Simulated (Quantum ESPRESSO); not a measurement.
Crystal: CuO.

```
Cu O
1.0
     3.17953    0.00000    0.00000
    -1.58977    2.75356    0.00000
     0.00000    0.00000    4.43149
Cu O
2 2
Cartesian
  0.0000 0.0000 0.0000
  0.0000 0.0000 2.2157
  0.0000 1.8357 1.1079
  1.5898 0.9179 3.3236
```

Measurements of this composition are mostly on another form, of space group No. 15.

Base run:

- Program: Quantum ESPRESSO 7.5
- Functional: PBE
- Potentials or basis: SSSP 1.3 efficiency PBE
- Cutoff: 748 eV
- Density cutoff: 5987 eV
- k mesh: 10 × 10 × 6
- Occupations: fermi-dirac, width 0.05 eV
- Spin: no spin polarisation

Its results: band gap on the k mesh none (metal or under the smearing width); pressure 5.9 GPa.

The run is repeated on the same cell with these changes: functional from PBE to LDA; potentials or basis from SSSP 1.3 efficiency PBE to GBRV 1.5 LDA; cutoff from 748 eV to 762 eV; density cutoff from 5987 eV to 6095 eV; valence electrons from 34 to 50. What comes out?

Band gap on the k mesh none (metal or under the smearing width); pressure -9.4 GPa.

Caveats: the run has no spin polarisation; semilocal functionals often make such compounds metallic where correlation or magnetic order opens a gap, which also shifts bond lengths.

Wall time of the runs with 4 atoms in the input: PBE single point, 48 s on one thread of Intel Xeon at 2.7 GHz; LDA band structure, 2.2 min on one thread of Arm Neoverse V1. Each time covers all that its run computed. The hosts were shared with other jobs, which can slow a run.
